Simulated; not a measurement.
## Energy ranking of ScTa structures

Method: DFT PBE, scalar-relativistic, plane waves, PAW. All cells share a 420 eV cutoff and Γ-centred k meshes spaced at most about 0.3 Å⁻¹ (about 0.25 or finer for metals, 2π included). No spin polarisation.

Formation energies are uncorrected and refer to the elements' standard structures at the same level.

Temperature and zero-point effects are left out. Larger cells and other orderings weren't all tried, so the list isn't exhaustive. These runs have no spin–orbit coupling, which can matter for Ta.

Invented guesses were relaxed alike, and ends that match in structure were merged. ΔE counts from the first row. Coordination counts all near atoms (those within 1.25 times the shortest distance at each site; a plus sign parts nearer from farther groups). The ends were matched against large subsets of the Crystallography Open Database and the Materials Project, so a missing match doesn't prove that a structure is unreported.

```
#                       reached from               type and space group  atoms  Å³/atom    coordination  ΔE (meV/atom)  gap on mesh (eV)  in databases
1             AuCd (B19) type (Pmma)          AuCd (B19), Pmma (No. 51)      4     20.5    Sc 12, Ta 12              0              0.00      no match
2                    FeO type (R-3m)        CuPt (L1_1), R-3m (No. 166)      2     20.4    Sc 12, Ta 12             58              0.00      no match
3                  MgTl type (Pm-3m)  caesium chloride, Pm-3m (No. 221)      2     20.2  Sc 8+6, Ta 8+6            303              0.00      no match
4  random cell with space group Cmcm                      Cmcm (No. 63)      4     21.3      Sc 8, Ta 8            508              0.00      no match
```

The lowest: Space group Pmma (No. 51), orthorhombic, a = 4.919 Å, b = 2.980 Å, c = 5.608 Å. Sc is surrounded by 4 Sc at 2.98 Å and 8 Ta at 3.05–3.30 Å; Ta is surrounded by 4 Ta at 2.83–2.98 Å and 8 Sc at 3.05–3.30 Å. Its energy over the elements is +0.16 eV/atom. A positive value: parting into the elements would lower its energy. An observed structure of this formula, if there is one, may be missing.

```xyz
4
Lattice="4.9186 0.0000 0.0000 0.0000 2.9802 0.0000 0.0000 0.0000 5.6075" Properties=species:S:1:pos:R:3 pbc="T T T"
Sc    3.6890    0.0000    3.6475
Sc    1.2297    0.0000    1.9600
Ta    3.6890    1.4901    0.7037
Ta    1.2297    1.4901    4.9038
```

The second: Space group R-3m (No. 166), trigonal, a = 3.044 Å, c = 15.228 Å. Around Sc lie 6 Sc at 3.04 Å and 6 Ta at 3.09 Å; Ta has 6 Ta at 3.04 Å and 6 Sc at 3.09 Å. Counting all near atoms, the first and the second both have Sc 12, Ta 12. Cells relaxed within their symmetry can be saddle points. Some structure types and database cells were kept out of the candidates from the start, so a known form may be missing.
